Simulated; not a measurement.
GdTe$_{2}$Pd$_{2}$: relaxation

Launch command:

```bash
dft run input.yaml --threads 2 --pin off --max-ram 4096MiB --backend cpu --events-out ev --progress --plain --runs-dir out
```

Input:

```yaml
crystal:
  lattice:
    - [4.132636, 0.000291, -0.001409]
    - [0.000291, 4.132692, -0.003657]
    - [-0.00298, -0.007738, 8.740179]
  atoms:
    - { symbol: Pd, position: [0.094359, 0.036738, 0.966661] }
    - { symbol: Pd, position: [0.472561, 0.454881, 0.965634] }
    - { symbol: Gd, position: [0.518689, 0.973106, 0.746439] }
    - { symbol: Te, position: [0.986172, 0.465319, 0.608689] }
    - { symbol: Te, position: [0.422976, 0.00065, 0.353345] }
kpoints:
  mp_grid: { grid: [4, 4, 2], shift: [0.0, 0.0, 0.5] }
magnetization:
  spin_polarized: true
scf:
  occupations: { method: fermi_dirac }
  lower_state_search: "off"
hamiltonian:
  pseudopotentials: { kind: paw }
  xc: pbe
basis:
  ecutwfc: 420
  fft_grid_basis: typed
relax:
  max_steps: 60
  f_tol: 0.03
output:
  forces: true
  stress: true
  eigenvalues: true
  bader: false
  populations: true
  elf: true
  write_potential: true
  volumetric_format: npy
  dos:
    e_range: [-12, 8]
    de: 0.05
    projected: { site_lists: { Gd: [Gd], Pd: [Pd], Te: [Te] } }
checkpoint:
  read: saved_state
```

Origin of the cell: a cell with a point defect, so it need not be a known compound.

The smearing width isn't typed, so it takes its default of 0.1 eV.

The saved state is a converged single point of the same cell, with its larger moments on Gd3 up.

Steps:

| step | ΔF (meV/atom) | max force component (eV/Å) | SCF iterations | step was |
| --- | --- | --- | --- | --- |
| 1 | 0.0 | 2.945 | 11 | accepted |
| 2 | -162.1 | 0.675 | 8 | accepted |
| 3 | -219.3 | 0.897 | 9 | accepted |
| 4 | -275.2 | 1.268 | 8 | accepted |
| 5 | -343.2 | 1.484 | 8 | accepted |
| 6 | -414.2 | 1.274 | 9 | accepted |
| 7 | -474.6 | 1.118 | 9 | accepted |
| 8 | -530.2 | 0.911 | 10 | accepted |
| 9 | -567.3 | 0.182 | 11 | accepted |
| 10 | -581.5 | 0.138 | 15 | accepted |
| 11 | -590.2 | 0.109 | 13 | accepted |
| 12 | -592.0 | 0.456 | 17 | accepted |
| 13 | -599.9 | 0.144 | 11 | accepted |
| 14 | -613.8 | 0.292 | 16 | accepted |
| 15 | -630.4 | 0.316 | 13 | accepted |
| 16 | -644.1 | 0.229 | 12 | accepted |
| 17 | -661.8 | 0.262 | 14 | accepted |
| 18 | -686.3 | 0.299 | 12 | accepted |
| 19 | -700.2 | 0.203 | 13 | accepted |
| 20 | -706.9 | 0.136 | 12 | accepted |
| 21 | -711.1 | 0.091 | 11 | accepted |
| 22 | -711.3 | 0.074 | 10 | accepted |
| 23 | -711.5 | 0.010 | 8 | accepted |
| 24 | -711.5 | 0.010 | 5 | accepted |

Step 1, with forces in eV/Å:

```xyz
5
Lattice="4.133 0.000 -0.001 0.000 4.133 -0.004 -0.003 -0.008 8.740" Properties=species:S:1:pos:R:3:forces:R:3 pbc="T T T" step=1
Pd    0.387    0.144    8.449   -2.945   -2.476    0.785
Pd    1.950    1.873    8.437    2.494    2.695    0.550
Gd    2.142    4.016    6.520   -0.161   -0.269   -1.155
Te    4.074    1.919    5.317    0.641   -0.003    0.347
Te    1.747    0.000    3.088   -0.030    0.053   -0.527
```

Step 2, with forces in eV/Å:

```xyz
5
Lattice="4.133 0.000 -0.001 0.000 4.133 -0.004 -0.003 -0.008 8.740" Properties=species:S:1:pos:R:3:forces:R:3 pbc="T T T" step=2
Pd    0.233    0.068    8.542   -0.627   -0.501    0.142
Pd    2.053    1.945    8.534    0.600    0.501    0.021
Gd    2.046    4.002    6.393    0.362   -0.023    0.196
Te    4.188    1.913    5.361   -0.244    0.000    0.311
Te    1.780    0.023    2.980   -0.092    0.022   -0.676
```

Step 3, with forces in eV/Å:

```xyz
5
Lattice="4.133 0.000 -0.001 0.000 4.133 -0.004 -0.003 -0.008 8.740" Properties=species:S:1:pos:R:3:forces:R:3 pbc="T T T" step=3
Pd    0.178    0.009    8.574   -0.041   -0.133    0.201
Pd    2.163    1.977    8.548    0.170    0.128    0.077
Gd    2.075    4.006    6.406    0.128   -0.033    0.312
Te    4.180    1.918    5.484   -0.176    0.032    0.308
Te    1.704    0.042    2.798   -0.082    0.006   -0.897
```

Step 4, with forces in eV/Å:

```xyz
5
Lattice="4.133 0.000 -0.001 0.000 4.133 -0.004 -0.003 -0.008 8.740" Properties=species:S:1:pos:R:3:forces:R:3 pbc="T T T" step=4
Pd    0.164   -0.016    8.623    0.164   -0.040    0.359
Pd    2.214    1.995    8.573    0.074    0.039    0.227
Gd    2.085    4.005    6.444   -0.075   -0.019    0.378
Te    4.159    1.924    5.565   -0.080    0.026    0.307
Te    1.677    0.044    2.605   -0.083   -0.006   -1.267
```

Step 5, with forces in eV/Å:

```xyz
5
Lattice="4.133 0.000 -0.001 0.000 4.133 -0.004 -0.003 -0.008 8.740" Properties=species:S:1:pos:R:3:forces:R:3 pbc="T T T" step=5
Pd    0.158   -0.034    8.673    0.254    0.015    0.437
Pd    2.256    2.007    8.603    0.016   -0.012    0.378
Gd    2.087    4.005    6.487   -0.229   -0.006    0.413
Te    4.143    1.928    5.636   -0.023    0.024    0.262
Te    1.656    0.046    2.412   -0.017   -0.020   -1.482
```

Step 6, with forces in eV/Å:

```xyz
5
Lattice="4.133 0.000 -0.001 0.000 4.133 -0.004 -0.003 -0.008 8.740" Properties=species:S:1:pos:R:3:forces:R:3 pbc="T T T" step=6
Pd    0.164   -0.042    8.729    0.013    0.030    0.240
Pd    2.279    2.014    8.644    0.033   -0.023    0.512
Gd    2.074    4.005    6.544   -0.250    0.018    0.319
Te    4.133    1.931    5.677   -0.067    0.010    0.203
Te    1.650    0.043    2.216    0.272   -0.034   -1.274
```

Step 7, with forces in eV/Å:

```xyz
5
Lattice="4.133 0.000 -0.001 0.000 4.133 -0.004 -0.003 -0.008 8.740" Properties=species:S:1:pos:R:3:forces:R:3 pbc="T T T" step=7
Pd    0.127   -0.042    8.769   -0.208    0.053    0.143
Pd    2.277    2.029    8.684    0.028   -0.005    0.548
Gd    2.032    4.007    6.576   -0.263    0.017    0.283
Te    4.090    1.935    5.722   -0.068    0.008    0.145
Te    1.773    0.023    2.059    0.512   -0.072   -1.118
```

Step 8, with forces in eV/Å:

```xyz
5
Lattice="4.133 0.000 -0.001 0.000 4.133 -0.004 -0.003 -0.008 8.740" Properties=species:S:1:pos:R:3:forces:R:3 pbc="T T T" step=8
Pd    0.093   -0.041    8.820   -0.261    0.073    0.151
Pd    2.280    2.040    8.704    0.031   -0.009    0.460
Gd    1.976    4.011    6.606   -0.240    0.008    0.209
Te    4.033    1.940    5.757   -0.070    0.015    0.091
Te    1.918    0.001    1.924    0.539   -0.086   -0.911
```

Step 9, with forces in eV/Å:

```xyz
5
Lattice="4.133 0.000 -0.001 0.000 4.133 -0.004 -0.003 -0.008 8.740" Properties=species:S:1:pos:R:3:forces:R:3 pbc="T T T" step=9
Pd    0.047   -0.035    8.867    0.093    0.103   -0.048
Pd    2.280    2.051    8.752   -0.018   -0.086    0.169
Gd    1.928    4.011    6.640   -0.092    0.006    0.057
Te    4.003    1.944    5.778   -0.150    0.003    0.005
Te    2.041   -0.020    1.774    0.166   -0.026   -0.182
```

Step 10, with forces in eV/Å:

```xyz
5
Lattice="4.133 0.000 -0.001 0.000 4.133 -0.004 -0.003 -0.008 8.740" Properties=species:S:1:pos:R:3:forces:R:3 pbc="T T T" step=10
Pd    0.162    0.027    8.886    0.138    0.047   -0.051
Pd    2.399    2.052    8.753    0.053   -0.007   -0.094
Gd    1.760    3.986    6.642   -0.137   -0.019    0.004
Te    3.805    1.919    5.789   -0.027   -0.004    0.039
Te    2.174   -0.034    1.741   -0.026   -0.016    0.102
```

Step 11, with forces in eV/Å:

```xyz
5
Lattice="4.133 0.000 -0.001 0.000 4.133 -0.004 -0.003 -0.008 8.740" Properties=species:S:1:pos:R:3:forces:R:3 pbc="T T T" step=11
Pd    0.263    0.106    8.909    0.109   -0.001    0.055
Pd    2.489    2.071    8.646    0.040    0.021   -0.049
Gd    1.613    3.945    6.622   -0.042    0.031   -0.010
Te    3.655    1.881    5.904   -0.049   -0.034   -0.085
Te    2.280   -0.052    1.730   -0.058   -0.018    0.088
```

Step 12, with forces in eV/Å:

```xyz
5
Lattice="4.133 0.000 -0.001 0.000 4.133 -0.004 -0.003 -0.008 8.740" Properties=species:S:1:pos:R:3:forces:R:3 pbc="T T T" step=12
Pd    0.394    0.158    8.992   -0.307    0.017   -0.120
Pd    2.625    2.097    8.624   -0.167    0.074   -0.117
Gd    1.441    3.918    6.585   -0.088   -0.098    0.196
Te    3.469    1.844    5.857    0.106    0.067   -0.137
Te    2.370   -0.065    1.751    0.456   -0.061    0.178
```

Step 13, with forces in eV/Å:

```xyz
5
Lattice="4.133 0.000 -0.001 0.000 4.133 -0.004 -0.003 -0.008 8.740" Properties=species:S:1:pos:R:3:forces:R:3 pbc="T T T" step=13
Pd    0.463    0.213    9.047    0.084    0.080    0.018
Pd    2.664    2.128    8.582   -0.131    0.106   -0.069
Gd    1.323    3.877    6.605   -0.094   -0.102    0.144
Te    3.353    1.811    5.801    0.100    0.049   -0.128
Te    2.496   -0.078    1.775    0.040   -0.131    0.034
```

Step 14, with forces in eV/Å:

```xyz
5
Lattice="4.133 0.000 -0.001 0.000 4.133 -0.004 -0.003 -0.008 8.740" Properties=species:S:1:pos:R:3:forces:R:3 pbc="T T T" step=14
Pd    0.578    0.340    9.143    0.081    0.170   -0.016
Pd    2.706    2.187    8.506    0.066    0.137   -0.023
Gd    1.166    3.808    6.659   -0.088   -0.022    0.002
Te    3.211    1.760    5.700    0.006    0.007    0.035
Te    2.638   -0.144    1.801   -0.066   -0.292    0.003
```

Step 15, with forces in eV/Å:

```xyz
5
Lattice="4.133 0.000 -0.001 0.000 4.133 -0.004 -0.003 -0.008 8.740" Properties=species:S:1:pos:R:3:forces:R:3 pbc="T T T" step=15
Pd    0.682    0.482    9.228    0.048    0.100    0.035
Pd    2.768    2.243    8.401    0.123    0.117    0.149
Gd    1.019    3.770    6.697   -0.072    0.149    0.032
Te    3.078    1.734    5.673   -0.022   -0.050   -0.041
Te    2.752   -0.278    1.811   -0.077   -0.316   -0.175
```

Step 16, with forces in eV/Å:

```xyz
5
Lattice="4.133 0.000 -0.001 0.000 4.133 -0.004 -0.003 -0.008 8.740" Properties=species:S:1:pos:R:3:forces:R:3 pbc="T T T" step=16
Pd    0.750    0.576    9.322    0.039   -0.026    0.145
Pd    2.829    2.268    8.344    0.065   -0.087   -0.099
Gd    0.913    3.806    6.735   -0.008    0.229    0.043
Te    2.984    1.760    5.613   -0.043   -0.046    0.080
Te    2.823   -0.458    1.796   -0.053   -0.068   -0.168
```

Step 17, with forces in eV/Å:

```xyz
5
Lattice="4.133 0.000 -0.001 0.000 4.133 -0.004 -0.003 -0.008 8.740" Properties=species:S:1:pos:R:3:forces:R:3 pbc="T T T" step=17
Pd    0.812    0.640    9.464    0.017    0.040    0.157
Pd    2.883    2.197    8.255   -0.001   -0.262   -0.186
Gd    0.826    3.922    6.792    0.004    0.206    0.107
Te    2.895    1.829    5.559   -0.008   -0.006    0.099
Te    2.884   -0.636    1.741   -0.013    0.022   -0.177
```

Step 18, with forces in eV/Å:

```xyz
5
Lattice="4.133 0.000 -0.001 0.000 4.133 -0.004 -0.003 -0.008 8.740" Properties=species:S:1:pos:R:3:forces:R:3 pbc="T T T" step=18
Pd    0.859    0.761    9.610   -0.011    0.122    0.118
Pd    2.920    2.055    8.177   -0.058   -0.299   -0.216
Gd    0.761    4.001    6.886    0.061    0.071    0.068
Te    2.828    1.865    5.516   -0.011   -0.004    0.146
Te    2.931   -0.729    1.622    0.018    0.110   -0.116
```

Step 19, with forces in eV/Å:

```xyz
5
Lattice="4.133 0.000 -0.001 0.000 4.133 -0.004 -0.003 -0.008 8.740" Properties=species:S:1:pos:R:3:forces:R:3 pbc="T T T" step=19
Pd    0.869    0.925    9.715   -0.031   -0.047    0.069
Pd    2.916    1.876    8.128   -0.034    0.020    0.021
Gd    0.757    4.009    6.973    0.077   -0.184    0.026
Te    2.809    1.852    5.520    0.001    0.009   -0.069
Te    2.948   -0.712    1.474   -0.012    0.203   -0.048
```

Step 20, with forces in eV/Å:

```xyz
5
Lattice="4.133 0.000 -0.001 0.000 4.133 -0.004 -0.003 -0.008 8.740" Properties=species:S:1:pos:R:3:forces:R:3 pbc="T T T" step=20
Pd    0.831    1.029    9.772    0.040    0.069   -0.004
Pd    2.917    1.836    8.120   -0.119   -0.069   -0.009
Gd    0.808    3.916    7.054    0.028   -0.121   -0.128
Te    2.847    1.773    5.509    0.023   -0.016    0.054
Te    2.897   -0.602    1.356    0.028    0.136    0.089
```

Step 21, with forces in eV/Å:

```xyz
5
Lattice="4.133 0.000 -0.001 0.000 4.133 -0.004 -0.003 -0.008 8.740" Properties=species:S:1:pos:R:3:forces:R:3 pbc="T T T" step=21
Pd    0.823    1.198    9.879   -0.002    0.043   -0.091
Pd    2.889    1.754    8.128   -0.005    0.005    0.083
Gd    0.817    3.791    7.043    0.001   -0.016    0.006
Te    2.878    1.674    5.517    0.005    0.024    0.006
Te    2.892   -0.465    1.243    0.000   -0.057   -0.004
```

Step 22, with forces in eV/Å:

```xyz
5
Lattice="4.133 0.000 -0.001 0.000 4.133 -0.004 -0.003 -0.008 8.740" Properties=species:S:1:pos:R:3:forces:R:3 pbc="T T T" step=22
Pd    0.820    1.186    9.833   -0.002   -0.030    0.074
Pd    2.885    1.758    8.140    0.006    0.016   -0.073
Gd    0.821    3.796    7.051   -0.006    0.000   -0.005
Te    2.883    1.694    5.529    0.004   -0.005   -0.012
Te    2.890   -0.483    1.258   -0.001    0.019    0.016
```

Step 24, with forces in eV/Å:

```xyz
5
Lattice="4.133 0.000 -0.001 0.000 4.133 -0.004 -0.003 -0.008 8.740" Properties=species:S:1:pos:R:3:forces:R:3 pbc="T T T" step=24
Pd    0.820    1.181    9.846    0.000   -0.001    0.000
Pd    2.886    1.763    8.134    0.000    0.000    0.007
Gd    0.819    3.798    7.046    0.000    0.002    0.004
Te    2.885    1.693    5.522    0.000   -0.003   -0.002
Te    2.890   -0.484    1.262    0.000    0.002   -0.010
```

| Property | Result |
| --- | --- |
| Free energy lowered by | 711.5 meV/atom |
| Final pressure | -0.73 GPa |
| Relaxation steps listed | 24 |
| Formation energy (elements under the same functional, gases as molecules, uncorrected) | -0.742 eV/atom |
| Site moments at the end (small spheres, which read low) | Gd3 +6.9 μB |
| Total moment | 7.01 μB |

Caveats: f shells without a U or exact exchange are poorly placed; no spin-orbit coupling, though heavy elements are present; the SCF threshold is looser than advised for a stress; the k mesh is coarse if the cell is a metal; the magnetic state was chosen at the start cell and may not be the lowest after relaxing.

Time: 10 min on 2 threads of Arm Neoverse V1, on a shared host, peak memory 0.57 GiB, from a saved density.
